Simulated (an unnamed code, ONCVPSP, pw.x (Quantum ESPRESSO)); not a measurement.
**From atom to crystal: ONCV potential for carbon (C)**

ONCVPSP 4.0.1.1 (patched build) input, shortened (lines: element, Z, core and valence counts, functional; n l f; lmax; l rc ep ncon nbas qcut; lloc lpopt rc5 dvloc0; l nproj debl; icmod fcfact rcfact), PBEsol, scalar-relativistic:

```
  C 6.00    1    2  -116133      upf
    1    0    2.00
    2    0    2.00
    2    1    0.50
    1
    0    1.25    0.00    4    8    6.40
    1    2.65    0.00    5    9    4.60
    0    5    1.25    0.00
    0    0    1.60
    1    2    1.80
    0    0.00    0.00
```

Crystal test: diamond C in pw.x 7.5, no spin, 13³ k-points, Fermi–Dirac smearing 0.01 Ry, cutoffs 95/380 Ry. The reference is all-electron LAPW (unnamed code) with the same functional, mesh and smearing; V0 and B0 come from Birch–Murnaghan fits to the pressures at five volumes. Errors are pseudo minus all-electron; Δ is the rms difference of the E(V) curves that follow from these fits, minima aligned, over ±6 % about the mean V0. Mesh and smearing are coarse, so the numbers serve the comparison and aren't converged zero-temperature values; the lattice is a test structure that the element need not adopt.

| V (Å³/atom) | P all-electron (GPa) | P pseudo (GPa) |
| --- | --- | --- |
| 5.318 | 26.60 | -184.60 |
| 5.458 | 13.07 | -183.12 |
| 5.598 | 1.03 | -181.16 |
| 5.738 | -9.69 | -178.82 |
| 5.878 | -19.23 | -176.21 |

All-electron: a0 = 3.554 Å (V0 = 5.61 Å³/atom), B0 = 450.3 GPa.

Pseudopotential: converged, but broken (pressure over 100 GPa off). The pressure does not cross zero within the volumes sampled, so no fit is given. The largest radius (2.65 bohr) exceeds half the bond length (1.45 bohr), so the spheres overlap, which is one possible source of error among others. The pseudo pressure rises with volume over the whole range, a mechanical instability. A pressure error of this size marks a broken potential; the numbers have no physical meaning.

Q: At the middle volume, how do free energy and pressure move when the wave cutoff is lowered (ecutrho kept at four times it)?

A:

| cutoff (Ry) | shift of F (meV/atom) | shift of P (GPa) |
| --- | --- | --- |
| 43 | +16.9 | -0.17 |
| 57 | +10.2 | -0.69 |
| 76 | +1.7 | +0.13 |

The run at the middle volume (84 k-points, 7 iterations) took about 13 s on one core of a shared host (Neoverse-N1, 64 threads, 124 GiB, load 57).
